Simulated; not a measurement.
# HPbNO₄ (P1) at 2 levels of theory

One geometry, relaxed with PBE; plane waves with PAW potentials, scalar-relativistic. No spin polarisation. Gaps are the least over mesh and band path; pressure is positive in compression.

```
H Pb N O
1.0
     3.85707    0.00178   -0.03658
     0.17353    4.33436   -0.01647
     0.75803    0.83873    5.87662
H Pb N O
1 1 1 4
Direct
  0.61511 0.89559 0.19844
  0.64597 0.44651 0.91685
  0.71474 0.23810 0.50058
  0.16958 0.47007 0.77768
  0.62919 0.97045 0.49845
  0.56424 0.92583 0.03849
  0.78022 0.42250 0.31951
```

```json
{"level": "PBE", "cutoff (eV)": "420", "k mesh": "10×8×6", "gap (eV)": "0.21", "pressure (GPa)": "0.0"}
```

Q: What comes out on the same cell with PBEsol?

A:
```json
{"level": "PBEsol", "cutoff (eV)": "420", "k mesh": "10×8×6", "gap (eV)": "0.21", "pressure (GPa)": "-3.2"}
```

Spin-orbit coupling matters for the bands of heavy elements and is left out.

The structure comes from a generated guess; another structure or a mixture of phases may lie lower.

Cost: 4 of the runs behind this (inputs of 7 atoms; 1 unconverged or failed) lasted 73 s to 8.5 min of wall time each, on one thread of Intel Xeon 6975P-C (Granite Rapids). The hosts were shared with other jobs. The program was a development build.
